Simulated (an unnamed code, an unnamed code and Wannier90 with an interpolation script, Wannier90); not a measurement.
**Settings in Wannier-interpolated G0W0: SnS2 (1T monolayer)**

Wanted: errors and cost of interpolated bands of SnS2 (1T monolayer) under coarser or faulty settings.

Calculated with Wannier90 4.0.3; maximally localised Wannier functions from the overlaps of PBE states (plane waves, PAW).

## Step 1: Set-up

The cell holds 3 atoms: 1 Sn and 2 S. Its edges and angles: a = 3.705 Å, b = 3.705 Å, c = 29.100 Å, α = 90.0°, β = 90.0°, γ = 120.0°. Vacuum lies along c.

The structure was relaxed with PBE. The structure was generated from a model, not taken from a measurement. The runs that relaxed it are not among those shown.

## Step 2: Wannier model on 24×24×1, by Wannier90

Contents of w.win:

```
num_iter = 1200
conv_tol = 1.0e-8
conv_window = 5
dis_num_iter = 4000
dis_conv_tol = 1.0e-8
dis_mix_ratio = 0.7
write_hr = true
use_ws_distance = false
num_print_cycles = 50
! dft wannier90 interface
! projections by site (counted from 0) and shell: 1 3P, 2 3P, 0 5P
! states of the run's bands (counted from 1): 1-22
num_bands = 22
num_wann  = 9
dis_win_min = -11.13
dis_win_max = 1.63
dis_froz_min = -11.13
dis_froz_max = -2.26
guiding_centres = true
shell_list = 5 1

begin unit_cell_cart
Ang
         3.70456561340538                      0.0                      0.0
        -1.85228280670269       3.2082479311953405                      0.0
                      0.0                      0.0                     29.1
end unit_cell_cart

begin atoms_frac
Sn                       0.0                      0.0                      0.5
S         0.3333333333333333       0.6666666666666666             0.5507364035
S         0.6666666666666666       0.3333333333333333             0.4492635965
end atoms_frac

mp_grid = 24 24 1

[... the mesh's points ...]
```

The run is started by

```bash
$ OMP_NUM_THREADS=1 mpirun -n 8 wannier90.x w > wannier90.x.log
```

The program printed:

```text
TEM
                                    ------

                              Lattice Vectors (Ang)
                    a_1     3.704566   0.000000   0.000000
                    a_2    -1.852283   3.208248   0.000000
                    a_3     0.000000   0.000000  29.100000

                   Unit Cell Volume:     345.85830  (Ang^3)

                        Reciprocal-Space Vectors (Ang^-1)
                    b_1     1.696065   0.979224  -0.000000
                    b_2     0.000000   1.958448   0.000000
                    b_3     0.000000  -0.000000   0.215917

 *----------------------------------------------------------------------------*
 |   Site       Fractional Coordinate          Cartesian Coordinate (Ang)     |
 +----------------------------------------------------------------------------+
 | sn   1   0.00000   0.00000   0.50000   |    0.00000   0.00000  14.55000    |
 | s    1   0.33333   0.66667   0.55074   |   -0.00000   2.13883  16.02643    |
 | s    2   0.66667   0.33333   0.44926   |    1.85228   1.06942  13.07357    |
 *----------------------------------------------------------------------------*
                                ------------
                                K-POINT GRID
                                ------------

             Grid size = 24 x 24 x  1      Total points =  576

 *---------------------------------- MAIN ------------------------------------*
 |  Number of Wannier Functions               :                 9             |
 |  Number of Objective Wannier Functions     :                 9             |
 |  Number of input Bloch states              :                22             |
 |  Output verbosity (1=low, 5=high)          :                 1             |
 |  Timing Level (1=low, 5=high)              :                 1             |
 |  Optimisation (0=memory, 3=speed)          :                 3             |
 |  Length Unit                               :               Ang             |
 |  Post-processing setup (write *.nnkp)      :                 F             |
 |  Using Gamma-only branch of algorithms     :                 F             |
 *----------------------------------------------------------------------------*
 *------------------------------- WANNIERISE ---------------------------------*
 |  Total number of iterations                :              1200             |
 |  Number of CG steps before reset           :                 5             |
 |  Trial step length for line search         :             2.000             |
 |  Convergence tolerence                     :         0.100E-07             |
 |  Convergence window                        :                 5             |
 |  Iterations between writing output         :                50             |
 |  Iterations between backing up to disk     :               100             |
[...]
------------------------------------------------------------------------------
 Cycle:    700
[...]
Sum of centres and spreads (  5.556848,  9.624744,-14.550000 )    27.40525271

    700    -0.665E-07     0.0002246942       27.4052527078       6.30  <-- CONV
        O_D=      0.0611711 O_OD=      1.0502915 O_TOT=     27.4052527 <-- SPRD
 Delta: O_D= -0.1156575E-06 O_OD=  0.4914008E-07 O_TOT= -0.6651738E-07 <-- DLTA
[...]
Cycle:    750
[...]
Sum of centres and spreads (  5.556848,  9.624744, 14.550000 )    27.40524800

[...]
Sum of centres and spreads (  5.556848,  9.624744, 14.550000 )    27.40524256

[...]
Sum of centres and spreads (  5.556848,  9.624744, 14.550000 )    27.40523877

[...]
Cycle:   1150
[...]
1150    -0.161E-07     0.0001381023       27.4052337483       9.74  <-- CONV
        O_D=      0.0611509 O_OD=      1.0502927 O_TOT=     27.4052337 <-- SPRD
 Delta: O_D= -0.2260720E-07 O_OD=  0.6466696E-08 O_TOT= -0.1614051E-07 <-- DLTA
[...]
Cycle:   1200
[...]
Sum of centres and spreads (  5.556848,  9.624744,-14.550000 )    27.40523144

   1200    -0.208E-07     0.0001824251       27.4052314413      10.11  <-- CONV
        O_D=      0.0611487 O_OD=      1.0502926 O_TOT=     27.4052314 <-- SPRD
 Delta: O_D= -0.3917001E-07 O_OD=  0.1832673E-07 O_TOT= -0.2084328E-07 <-- DLTA
 ------------------------------------------------------------------------------
 Final State
[...]
WF centre and spread    6  (  1.852283,  1.054877, 13.096294 )     2.47761038
  WF centre and spread    7  (  0.000000, -0.000000, 14.550000 )     4.01622804
  WF centre and spread    8  ( -0.000000,  0.000000,-14.550000 )     4.22018226
  WF centre and spread    9  ( -0.000000,  0.000000,-14.550000 )     4.21929105
  Sum of centres and spreads (  5.556848,  9.624744,-14.550000 )    27.40523144

         Spreads (Ang^2)       Omega I      =    26.293790124
        ================       Omega D      =     0.061148730
                               Omega OD     =     1.050292587
    Final Spread (Ang^2)       Omega Total  =    27.405231441
 ------------------------------------------------------------------------------

 Writing checkpoint file w.chk... done

 *---------------------------------------------------------------------------*
 |                               PLOTTING                                    |
 *---------------------------------------------------------------------------*

 *===========================================================================*
 |                             TIMING INFORMATION                            |
 *===========================================================================*
 |    Tag                                                Ncalls      Time (s)|
 |---------------------------------------------------------------------------|
 |kmesh: get                                        :         1         0.128|
 |overlap: read                                     :         1         1.239|
 |dis: main                                         :         1         0.715|
 |wann: main                                        :         1         9.426|
 |plot: main                                        :         1         0.067|
 *---------------------------------------------------------------------------*
 All done: wannier90 exiting
```

Wall time 13 s (8 MPI ranks of Arm Neoverse V2, shared host).

The loop ended before it converged.

## Step 3: Wannier model on 24×24×1, by Wannier90

Localised functions give a small Hamiltonian that interpolates between mesh points at no cost.

Edit w.win of step 2 so:

```diff
@@ -11,9 +11,9 @@
 ! projections by site (counted from 0) and shell: 1 3P, 2 3P, 0 5P
-! states of the run's bands (counted from 1): 1-22
-num_bands = 22
+! states of the run's bands (counted from 1): 1-35
+num_bands = 35
 num_wann  = 9
 dis_win_min = -11.13
-dis_win_max = 1.63
+dis_win_max = 6.32
 dis_froz_min = -11.13
-dis_froz_max = -2.26
+dis_froz_max = -1.46
 guiding_centres = true
```

The program printed:

```text
[banner, memory and clock lines left out]
TEM
                                    ------

                              Lattice Vectors (Ang)
                    a_1     3.704566   0.000000   0.000000
                    a_2    -1.852283   3.208248   0.000000
                    a_3     0.000000   0.000000  29.100000

                   Unit Cell Volume:     345.85830  (Ang^3)

                        Reciprocal-Space Vectors (Ang^-1)
                    b_1     1.696065   0.979224  -0.000000
                    b_2     0.000000   1.958448   0.000000
                    b_3     0.000000  -0.000000   0.215917

 *----------------------------------------------------------------------------*
 |   Site       Fractional Coordinate          Cartesian Coordinate (Ang)     |
 +----------------------------------------------------------------------------+
 | sn   1   0.00000   0.00000   0.50000   |    0.00000   0.00000  14.55000    |
 | s    1   0.33333   0.66667   0.55074   |   -0.00000   2.13883  16.02643    |
 | s    2   0.66667   0.33333   0.44926   |    1.85228   1.06942  13.07357    |
 *----------------------------------------------------------------------------*
                                ------------
                                K-POINT GRID
                                ------------

             Grid size = 24 x 24 x  1      Total points =  576

 *---------------------------------- MAIN ------------------------------------*
 |  Number of Wannier Functions               :                 9             |
 |  Number of Objective Wannier Functions     :                 9             |
 |  Number of input Bloch states              :                35             |
 |  Output verbosity (1=low, 5=high)          :                 1             |
[...]
O_D=      0.0430117 O_OD=      0.8822797 O_TOT=     24.5250099 <-- SPRD
 Delta: O_D= -0.4630238E-09 O_OD=  0.4476290E-09 O_TOT= -0.1539746E-10 <-- DLTA

             <<<     Delta < 1.000E-08  over  5 iterations     >>>
             <<< Wannierisation convergence criteria satisfied >>>

 Final State
[...]
WF centre and spread    6  (  1.852283,  1.064306, 13.127349 )     2.19299837
  WF centre and spread    7  (  0.000000, -0.000000,-14.550000 )     3.41378578
  WF centre and spread    8  (  0.000000, -0.000000, 14.550000 )     3.73561739
  WF centre and spread    9  ( -0.000000, -0.000000,-14.550000 )     3.73541159
  Sum of centres and spreads (  5.556848,  9.624744,-14.550000 )    24.52500988

         Spreads (Ang^2)       Omega I      =    23.599718517
        ================       Omega D      =     0.043010260
                               Omega OD     =     0.882281106
    Final Spread (Ang^2)       Omega Total  =    24.525009883

 Writing checkpoint file w.chk... done

 *---------------------------------------------------------------------------*
 |                               PLOTTING                                    |
 *---------------------------------------------------------------------------*

 *===========================================================================*
 |                             TIMING INFORMATION                            |
 *===========================================================================*
 |    Tag                                                Ncalls      Time (s)|
 |---------------------------------------------------------------------------|
 |kmesh: get                                        :         1         0.128|
 |overlap: read                                     :         1         3.053|
 |dis: main                                         :         1         6.157|
 |wann: main                                        :         1         0.967|
 |plot: main                                        :         1         0.069|
 *---------------------------------------------------------------------------*
 All done: wannier90 exiting
```

Run time: 11 s. Hardware: 8 MPI ranks.

This step gave:

- gauge-invariant spread: 23.60 Å²
- diagonal spread: 0.04301 Å²
- off-diagonal spread: 0.8823 Å²
- total spread: 24.53 Å²
- disentanglement steps: 577
- r.m.s. interpolation error: 1.71e-4 eV
- r.m.s. error near the gap: 1.94e-4 eV

Near the gap the model misses directly solved bands by 0.2 meV r.m.s. and by 1 meV at most in the window tested. This tests the starting bands, not the corrections carried with them.

Frozen up to 5.38 eV; above it the model need not follow the bands. The electronic bands at the labelled points (eV, zero at the valence-band top):

```
  point  band 10  band 11  band 12  band 13  band 14  band 15  band 16  band 17
      Γ    -0.47    -0.47    -0.11    -0.11     2.31     3.79     5.40     5.40
halfway    -1.60    -1.53    -0.51    -0.06     2.54     4.88     6.37     6.55
      M    -2.17    -1.90    -0.42    -0.23     1.58     4.79     6.64     7.13
halfway    -2.93    -2.21    -0.64    -0.38     2.31     5.86     6.43     7.20
      K    -3.42    -3.00    -0.56    -0.56     2.66     6.46     6.46     7.52
halfway    -2.56    -1.20    -0.74    -0.27     2.82     5.57     6.01     6.73
      Γ    -0.47    -0.47    -0.11    -0.11     2.31     3.79     5.40     5.40
```

The same for Kohn-Sham, solved directly:

```
point  band 10  band 11  band 12  band 13  band 14  band 15  band 16  band 17
    Γ    -0.47    -0.47    -0.11    -0.11     2.31     3.79     5.40     5.40
    M    -2.17    -1.90    -0.42    -0.23     1.58     4.79     6.42     6.45
    K    -3.42    -3.00    -0.56    -0.56     2.66     6.20     6.20     7.47
    Γ    -0.47    -0.47    -0.11    -0.11     2.31     3.79     5.40     5.40
```

The first set of electronic bands as a text plot (rows in eV, shown from -4.1 to 5.4 only):

```
    5.2 |+++++                 +++                    +++++++++++
    4.8 |       +++++++++++++++                          ++
    4.4 |   ++++                                           ++
    4.0 | ++                                                 +++
    3.6 |+                                                      +
    3.2 |
    2.8 |   ++++++                    +++++++++++++++++++++++
    2.4 |+++      ++++             +++                       ++++
    2.0 |             ++        +++
    1.6 |               ++++++++
    1.2 |
    0.8 |
    0.4 |
    0.0 |***************                                   ******
   -0.4 |*****    ***********************************************
   -0.8 |*********                 ******  **********************
   -1.2 |   ******                                  **     **
   -1.6 |         ****                            **
   -2.0 |     **    ***************            ***       **
   -2.4 |       **          ****** **        **     *****
   -2.8 |         **              ** ****  **     ****
   -3.2 |           **              **** *********
   -3.6 |             **             ***************
   -3.9 |               *************
         Γ                   M           K                      Γ
```

[end of part 1 of 2]

[Paths, hosts, dates, memory and timing lines, banners, echoed tables and standing remarks are left out of the program output.]

[Logs are printed without paths, hosts, clocks, repeated set-up lines and the standing remarks that a program may print on its own settings, such as how far it seeks lower states.]

[Runs of the session that timed out or met a known fault of the program may be left out.]

[Hosts, paths, dates, database ids (printed as entryN), source tags and the programs' standing remarks are cut or masked in the printed files.]
